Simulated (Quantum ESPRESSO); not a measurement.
# Al2P (C2/m) in Quantum ESPRESSO: notebook

The runs below take Al2P through single point, equation of state, with revPBE.

Program: Quantum ESPRESSO 7.5. These are calculated values, not measurements. Logs are shortened: lines on timing, memory, paths and dates and some standing lists are left out, and cuts for length are marked.

**1. Starting point**

It takes space group C2/m (No. 12, monoclinic). The conventional cell has a = 5.042 Å, b = 3.392 Å, c = 5.042 Å, α = 90.00°, β = 95.50°, γ = 90.00°. Al (site symmetry m) is surrounded by 1 P at 1.87 Å. P (site symmetry 2/m) has 2 Al at 1.87 Å as nearest neighbours.

The cell was built by a generator and needn't be a form met in nature.

**2. Single point, revPBE, 13.45 Å³/atom**

File pw.in:

```
&CONTROL
  calculation = 'scf'
  prefix = 'pwscf'
  outdir = './tmp'
  pseudo_dir = './pseudo'
  tprnfor = .true.
  tstress = .true.
  disk_io = 'nowf'
/
&SYSTEM
  ibrav = 0
  nat = 3
  ntyp = 2
  ecutwfc = 55
  ecutrho = 440
  nbnd = 11
  input_dft = 'revpbe'
  occupations = 'smearing'
  smearing = 'fd'
  degauss = 0.00734986
/
&ELECTRONS
  conv_thr = 6d-10
  electron_maxstep = 120
  mixing_beta = 0.5
/
ATOMIC_SPECIES
Al    26.9815 Al.pbe-n-kjpaw_psl.1.0.0.UPF
P     30.9738 P.pbe-n-rrkjus_psl.1.0.0.UPF
CELL_PARAMETERS angstrom
   2.4695778011   -1.6611509723    0.0000000000
   2.4695778011    1.6611509723    0.0000000000
  -0.4733948025    0.0000000000    4.9164197318
ATOMIC_POSITIONS crystal
Al     0.7500000000    0.7500000000    0.7500000000
Al     0.2500000000    0.2500000000    0.2500000000
P      0.5000000000    0.5000000000    0.0000000000
K_POINTS automatic
9 9 6 0 0 0
```

Potentials or basis: SSSP 1.3 efficiency PBE.

Run with:

```console
OMP_NUM_THREADS=1 pw.x -in pw.in > pw.out
```

pw.out:

```text
This program is part of the open-source Quantum ESPRESSO suite
     for quantum simulation of materials; please cite
         "P. Giannozzi et al., J. Phys.:Condens. Matter 21 395502 (2009);
         "P. Giannozzi et al., J. Phys.:Condens. Matter 29 465901 (2017);
         "P. Giannozzi et al., J. Chem. Phys. 152 154105 (2020);
     in publications or presentations arising from this work. More details at

     file Al.pbe-n-kjpaw_psl.1.0.0.UPF: wavefunction(s)  3S 3P renormalized

     IMPORTANT: XC functional enforced from input :
     Exchange-correlation= REVPBE
                           (   1   4   4   4   0   0   0)
     Any further DFT definition will be discarded
     Please, verify this is what you really want

     Message from routine setup:
     using ibrav=0 with symmetry is DISCOURAGED, use correct ibrav instead

     G-vector sticks info
     --------------------
     sticks:   dense  smooth     PW     G-vecs:    dense   smooth      PW
     Sum        1019     513    165                42389    14975    2705

     Using Slab Decomposition

     bravais-lattice index     =            0
     lattice parameter (alat)  =       5.6244  a.u.
     unit-cell volume          =     272.2121 (a.u.)^3
     number of atoms/cell      =            3
     number of atomic types    =            2
     number of electrons       =        11.00
     number of Kohn-Sham states=           11
     kinetic-energy cutoff     =      55.0000  Ry
     charge density cutoff     =     440.0000  Ry
     scf convergence threshold =      6.0E-10
     mixing beta               =       0.5000
     number of iterations used =            8  plain     mixing
     Exchange-correlation= REVPBE
                           (   1   4   4   4   0   0   0)

     celldm(1)=   5.624352  celldm(2)=   0.000000  celldm(3)=   0.000000
     celldm(4)=   0.000000  celldm(5)=   0.000000  celldm(6)=   0.000000

     crystal axes: (cart. coord. in units of alat)
               a(1) = (   0.829753  -0.558130   0.000000 )
               a(2) = (   0.829753   0.558130   0.000000 )
               a(3) = (  -0.159056   0.000000   1.651868 )

     reciprocal axes: (cart. coord. in units 2 pi/alat)
               b(1) = (  0.602589 -0.895848  0.058022 )
               b(2) = (  0.602589  0.895848  0.058022 )
               b(3) = ( -0.000000  0.000000  0.605375 )

     PseudoPot. # 1 for Al read from file:
     Al.pbe-n-kjpaw_psl.1.0.0.UPF
     Pseudo is Projector augmented-wave + core cor, Zval =  3.0
     Generated using "atomic" code by A. Dal Corso  v.5.1
     Shape of augmentation charge: PSQ
     Using radial grid of 1135 points,  6 beta functions with:
                l(1) =   0
                l(2) =   0
                l(3) =   1
                l(4) =   1
                l(5) =   2
                l(6) =   2
     Q(r) pseudized with 0 coefficients

     PseudoPot. # 2 for P  read from file:
     P.pbe-n-rrkjus_psl.1.0.0.UPF
     Pseudo is Ultrasoft + core correction, Zval =  5.0
     Generated using "atomic" code by A. Dal Corso  v.5.1
     Using radial grid of 1147 points,  6 beta functions with:
                l(1) =   0
                l(2) =   0
                l(3) =   1
                l(4) =   1
                l(5) =   2
                l(6) =   2
     Q(r) pseudized with 0 coefficients

     atomic species   valence    mass     pseudopotential
     Al                3.00    26.98150     Al( 1.00)
     P                 5.00    30.97380     P ( 1.00)

      4 Sym. Ops., with inversion, found

   Cartesian axes

     site n.     atom                  positions (alat units)
         1        Al     tau(   1) = (   1.1253382   0.0000000   1.2389009  )
         2        Al     tau(   2) = (   0.3751127   0.0000000   0.4129670  )
         3        P      tau(   3) = (   0.8297534   0.0000000   0.0000000  )

     number of k points=   140  Fermi-Dirac smearing, width (Ry)=  0.0073

     Number of k-points >= 100: set verbosity='high' to print them.

     Dense  grid:    42389 G-vectors     FFT dimensions: (  40,  40,  64)

     Smooth grid:    14975 G-vectors     FFT dimensions: (  27,  27,  45)

     Initial potential from superposition of free atoms

     starting charge      10.9953, renormalised to      11.0000
     Starting wfcs are   12 randomized atomic wfcs

     Self-consistent Calculation

     iteration #  1     ecut=    55.00 Ry     beta= 0.50
     Davidson diagonalization with overlap
     ethr =  1.00E-02,  avg # of iterations =  6.4

     total energy              =     -92.86368442 Ry
     estimated scf accuracy    <       0.24374504 Ry

     iteration #  2     ecut=    55.00 Ry     beta= 0.50
     Davidson diagonalization with overlap
     ethr =  2.22E-03,  avg # of iterations =  2.0

     total energy              =     -92.92557458 Ry
     estimated scf accuracy    <       0.04797530 Ry

     iteration #  3     ecut=    55.00 Ry     beta= 0.50
     Davidson diagonalization with overlap
     ethr =  4.36E-04,  avg # of iterations =  2.2

     total energy              =     -92.93467681 Ry
     estimated scf accuracy    <       0.00268881 Ry

     iteration #  4     ecut=    55.00 Ry     beta= 0.50
     Davidson diagonalization with overlap
     c_bands:  2 eigenvalues not converged
     ethr =  2.44E-05,  avg # of iterations =  6.3

     total energy              =     -92.93505186 Ry
     estimated scf accuracy    <       0.00024316 Ry

     iteration #  5     ecut=    55.00 Ry     beta= 0.50
     Davidson diagonalization with overlap
     ethr =  2.21E-06,  avg # of iterations =  4.5

     total energy              =     -92.93509848 Ry
     estimated scf accuracy    <       0.00002583 Ry

     iteration #  6     ecut=    55.00 Ry     beta= 0.50
     Davidson diagonalization with overlap
     ethr =  2.35E-07,  avg # of iterations =  1.9

     total energy              =     -92.93510484 Ry
     estimated scf accuracy    <       0.00000040 Ry

     iteration #  7     ecut=    55.00 Ry     beta= 0.50
     Davidson diagonalization with overlap
     ethr =  3.61E-09,  avg # of iterations =  3.6

     total energy              =     -92.93510512 Ry
     estimated scf accuracy    <       0.00000002 Ry

     iteration #  8     ecut=    55.00 Ry     beta= 0.50
     Davidson diagonalization with overlap
     ethr =  1.58E-10,  avg # of iterations =  2.8

     total energy              =     -92.93510512 Ry
     estimated scf accuracy    <          1.2E-09 Ry

     iteration #  9     ecut=    55.00 Ry     beta= 0.50
     Davidson diagonalization with overlap
     ethr =  1.06E-11,  avg # of iterations =  2.6

     End of self-consistent calculation

     Number of k-points >= 100: set verbosity='high' to print the bands.

     the Fermi energy is    10.9024 ev

!    total energy              =     -92.93510512 Ry
     estimated scf accuracy    <          4.6E-11 Ry
     smearing contrib. (-TS)   =      -0.00211563 Ry
     internal energy E=F+TS    =     -92.93298950 Ry

     The total energy is F=E-TS. E is the sum of the following terms:
     one-electron contribution =       7.25801728 Ry
     hartree contribution      =       3.26016387 Ry
     xc contribution           =     -10.24653099 Ry
     ewald contribution        =     -23.45258999 Ry
     one-center paw contrib.   =     -69.75204966 Ry

     convergence has been achieved in   9 iterations

     Forces acting on atoms (cartesian axes, Ry/au):

     atom    1 type  1   force =     0.32408435   -0.00000000   -0.40075397
     atom    2 type  1   force =    -0.32408435    0.00000000    0.40075397
     atom    3 type  2   force =    -0.00000000    0.00000000   -0.00000000

     Total force =     0.728882     Total SCF correction =     0.000005

     Computing stress (Cartesian axis) and pressure

          total   stress  (Ry/bohr**3)                   (kbar)     P=      833.75
   0.00881813  -0.00000000  -0.00540436         1297.19       -0.00     -795.01
   0.00000000   0.00192238   0.00000000            0.00      282.79        0.00
  -0.00540436   0.00000000   0.00626273         -795.01        0.00      921.28

=------------------------------------------------------------------------------=
   JOB DONE.
=------------------------------------------------------------------------------=
```

Run time: 48 s. Hardware: 1 thread of Intel Xeon Platinum 8488C (Sapphire Rapids), shared host; peak memory 0.23 GiB.

Results:

| Quantity | Value |
| --- | --- |
| Free energy | -1264.4465 eV |
| Pressure | 83.4 GPa |
| Largest force | 13.251 eV/Å |
| Band gap on the k mesh | none (metal or under the smearing width) |

Caveat: the potentials were made for another functional, which shifts forces and pressure; the cell as given lies far from equilibrium.

**3. Single point, revPBE, 13.73 Å³/atom**

pw.in, as its differences from that of step 2:

```diff
@@ -30,5 +30,5 @@
 CELL_PARAMETERS angstrom
-   2.4695778011   -1.6611509723    0.0000000000
-   2.4695778011    1.6611509723    0.0000000000
-  -0.4733948025    0.0000000000    4.9164197318
+   2.4869697670   -1.6728496040    0.0000000000
+   2.4869697670    1.6728496040    0.0000000000
+  -0.4767286785    0.0000000000    4.9510435467
 ATOMIC_POSITIONS crystal
```

Potentials or basis: SSSP 1.3 efficiency PBE.

Run with:

```console
OMP_NUM_THREADS=1 pw.x -in pw.in > pw.out
```

Wall time 51 s (1 thread of Intel Xeon Platinum 8488C (Sapphire Rapids), shared host); peak memory 0.23 GiB.

It converged, with:

| Property | Result |
| --- | --- |
| Free energy | -1264.8753 eV |
| Pressure | 76.8 GPa |
| Largest force | 12.614 eV/Å |
| Band gap on the k mesh | none (metal or under the smearing width) |

Caveat: the potentials were made for another functional, which shifts forces and pressure; the cell as given lies far from equilibrium.

**4. Single point, revPBE, 14.02 Å³/atom**

pw.in, as its differences from that of step 3:

```diff
@@ -30,5 +30,5 @@
 CELL_PARAMETERS angstrom
-   2.4869697670   -1.6728496040    0.0000000000
-   2.4869697670    1.6728496040    0.0000000000
-  -0.4767286785    0.0000000000    4.9510435467
+   2.5041218247   -1.6843868624    0.0000000000
+   2.5041218247    1.6843868624    0.0000000000
+  -0.4800165664    0.0000000000    4.9851897536
 ATOMIC_POSITIONS crystal
```

Run with:

```console
OMP_NUM_THREADS=1 pw.x -in pw.in > pw.out
```

Run time: 54 s. Hardware: 1 thread of Intel Xeon Platinum 8488C (Sapphire Rapids), shared host; peak memory 0.24 GiB.

Results (log left out):

| Property | Result |
| --- | --- |
| Free energy | -1265.2701 eV |
| Pressure | 70.7 GPa |
| Largest force | 12.009 eV/Å |
| Band gap on the k mesh | none (metal or under the smearing width) |

Caveat: the potentials were made for another functional, which shifts forces and pressure; the cell as given lies far from equilibrium.

**5. Single point, revPBE, 14.30 Å³/atom**

pw.in, as its differences from that of step 4:

```diff
@@ -30,5 +30,5 @@
 CELL_PARAMETERS angstrom
-   2.5041218247   -1.6843868624    0.0000000000
-   2.5041218247    1.6843868624    0.0000000000
-  -0.4800165664    0.0000000000    4.9851897536
+   2.5210420800   -1.6957682000    0.0000000000
+   2.5210420800    1.6957682000    0.0000000000
+  -0.4832600200    0.0000000000    5.0188744900
 ATOMIC_POSITIONS crystal
```

Run with:

```console
OMP_NUM_THREADS=1 pw.x -in pw.in > pw.out
```

Run time: 48 s. Hardware: 1 thread of Intel Xeon Platinum 8488C (Sapphire Rapids), shared host; peak memory 0.24 GiB.

It converged, with:

```
Free energy            : -1265.6337 eV
Pressure               : 65.1 GPa
Largest force          : 11.434 eV/Å
Band gap on the k mesh : none (metal or under the smearing width)
```

Caveat: the potentials were made for another functional, which shifts forces and pressure; the cell as given lies far from equilibrium.

**6. Single point, revPBE, 14.59 Å³/atom**

pw.in, as its differences from that of step 5:

```diff
@@ -30,5 +30,5 @@
 CELL_PARAMETERS angstrom
-   2.5210420800   -1.6957682000    0.0000000000
-   2.5210420800    1.6957682000    0.0000000000
-  -0.4832600200    0.0000000000    5.0188744900
+   2.5377382095   -1.7069987803    0.0000000000
+   2.5377382095    1.7069987803    0.0000000000
+  -0.4864605108    0.0000000000    5.0521130381
 ATOMIC_POSITIONS crystal
```

Potentials or basis: SSSP 1.3 efficiency PBE.

Run with:

```console
OMP_NUM_THREADS=1 pw.x -in pw.in > pw.out
```

Wall time 51 s (1 thread of Intel Xeon Platinum 8488C (Sapphire Rapids), shared host); peak memory 0.25 GiB.

Results (log left out):

* Free energy: -1265.9683 eV
* Pressure: 59.9 GPa
* Largest force: 10.888 eV/Å
* Band gap on the k mesh: none (metal or under the smearing width)

Caveat: the potentials were made for another functional, which shifts forces and pressure.

**7. Single point, revPBE, 14.88 Å³/atom**

pw.in, as its differences from that of step 6:

```diff
@@ -30,5 +30,5 @@
 CELL_PARAMETERS angstrom
-   2.5377382095   -1.7069987803    0.0000000000
-   2.5377382095    1.7069987803    0.0000000000
-  -0.4864605108    0.0000000000    5.0521130381
+   2.5542174908   -1.7180834985    0.0000000000
+   2.5542174908    1.7180834985    0.0000000000
+  -0.4896194338    0.0000000000    5.0849198861
 ATOMIC_POSITIONS crystal
```

Run with:

```console
OMP_NUM_THREADS=1 pw.x -in pw.in > pw.out
```

It took 54 s on 1 thread of Intel Xeon Platinum 8488C (Sapphire Rapids), shared host; peak memory 0.25 GiB.

Results (log left out):

```
Free energy            : -1266.2762 eV
Pressure               : 55.1 GPa
Largest force          : 10.369 eV/Å
Band gap on the k mesh : none (metal or under the smearing width)
```

Caveat: the potentials were made for another functional, which shifts forces and pressure.

**8. Single point, revPBE, 15.16 Å³/atom**

pw.in, as its differences from that of step 7:

```diff
@@ -30,5 +30,5 @@
 CELL_PARAMETERS angstrom
-   2.5542174908   -1.7180834985    0.0000000000
-   2.5542174908    1.7180834985    0.0000000000
-  -0.4896194338    0.0000000000    5.0849198861
+   2.5704868306   -1.7290270006    0.0000000000
+   2.5704868306    1.7290270006    0.0000000000
+  -0.4927381130    0.0000000000    5.1173087841
 ATOMIC_POSITIONS crystal
```

Run with:

```console
OMP_NUM_THREADS=1 pw.x -in pw.in > pw.out
```

Run time: 54 s. Hardware: 1 thread of Intel Xeon Platinum 8488C (Sapphire Rapids), shared host; peak memory 0.25 GiB.

It converged, with:

| Property | Result |
| --- | --- |
| Free energy | -1266.5593 eV |
| Pressure | 50.7 GPa |
| Largest force | 9.875 eV/Å |
| Band gap on the k mesh | none (metal or under the smearing width) |

Caveat: the potentials were made for another functional, which shifts forces and pressure.

**9. Equation of state, revPBE**

Potentials or basis: SSSP 1.3 efficiency PBE.

No new run: the results of the series are fitted here.

Results:

| Item | Value |
| --- | --- |
| Equilibrium volume | outside the volumes run |

Energy against volume, from the lowest point:
| volume (Å³/atom) | energy (meV/atom) |
| --- | --- |
| 13.446 | 704.25 |
| 13.732 | 561.34 |
| 14.018 | 429.72 |
| 14.304 | 308.54 |
| 14.590 | 196.99 |
| 14.876 | 94.37 |
| 15.162 | 0.00 |

Caveat: the potentials were made for another functional, which shifts forces and pressure.
